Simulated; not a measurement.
MgO: pressure against volume per atom

Equation of state of a cubic crystal from periodic Kohn-Sham density functional theory without spin; pressure of the converged LAPW basis. The results are calculated, by a development build.

Cell of the first row (space group Fm-3m, No. 225):
```
cell vectors (Å)
   0.0000     2.0688     2.0688
   2.0688     0.0000     2.0688
   2.0688     2.0688     0.0000
atoms (fractions of the cell vectors)
Mg  0.00000  0.00000  0.00000
O   0.50000  0.50000  0.50000
```

Settings of every row: formula MgO; structure type rock salt; functional r2SCAN; spin treatment none; k mesh 14x14x14; occupation method fermi-dirac; occupation width 0.1 eV; datasets all-electron LAPW; dirac inner shells no; nucleus point.

| row | volume per atom (Å³) | pressure (GPa) | energy above lowest point (meV/atom) |
| --- | --- | --- | --- |
| 1 | 8.855 | 8.744 | 10.14 |
| 2 | 9.144 | ? | ? |
| 3 | 9.432 | -2.521 | 0 |
| 4 | 9.721 | -6.952 | 8.64 |
| 5 | 10.01 | -10.74 | 24.68 |

Question: what pressure should row 2 give?

Worked fit of pressure. Take u = (V_r/V)^(2/3) − 1 with V_r = 9.5765 Å³ an atom, which is twice the finite (Eulerian) strain; such expansions in the strain, on which the Birch-Murnaghan equation of state is built, carry the rest volume and the bulk modulus. The shown rows have u = 0.05361, 0.01019, -0.00993, -0.02908. Least squares give pressure = −4.8275 + 220.767 × u + 603.79 × u² GPa; a straight line predicts inner rows, each left out in turn, worse (root mean square 0.63 against 0.017 GPa). The rows lie off it by 0.001, -0.006, 0.008, -0.003 (root mean square 0.0052 GPa). The pressure vanishes at u = 0.0207, or V = 9.287 Å³ an atom, and there the bulk modulus at fixed shape and fractions is B = −V dP/dV = (2/3)(1 + u) dP/du = 167 GPa. The withheld row has u = 0.03129, so the fit gives −4.8275 + 220.767 × (0.03129) + 603.79 × (0.03129)² = 2.671 GPa.

The calculation gave 2.667 GPa. The fit lies 0.004 GPa (0.021 % of the column's range) above it; its largest miss of a shown row is 0.008 GPa.

The other values of row 2: energy above lowest point 0 meV/atom.
